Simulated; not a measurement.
AlBP2, ordered on the zincblende lattice with 8 atoms a cell, 8 atoms and 32 valence electrons in a cell of about 127 Å³, was run 7 times, each time on 4 threads of Arm Neoverse V1 (shared host).

```tsv
run	k mesh	irreducible k	cutoff (eV)	plane waves	bands	SCF iterations	wall time	peak host memory (GiB)
relaxation, PBE	8×8×4	45	420	2495	24	50	25 s	0.44
relaxation, r2SCAN	6×6×2	20	500	3205	24	19	14 s	0.59
bands, PBE	8×8×4	45	420	2455	22	6	8 s	0.47
single point, r2SCAN	8×8×4	45	500	3205	22	6	11 s	0.62
single point, HSE06	4×4×2	12	420	2455	22	19	41 s	1.4
field response, r2SCAN	6×6×2	32	500	3205	24	13	84 s	1.5
single point, PBE0	4×4×2	12	420	2455	22	20	41 s	1.4
```

The slowest run (field response, r2SCAN) took about 11 times as long as the quickest (bands, PBE).
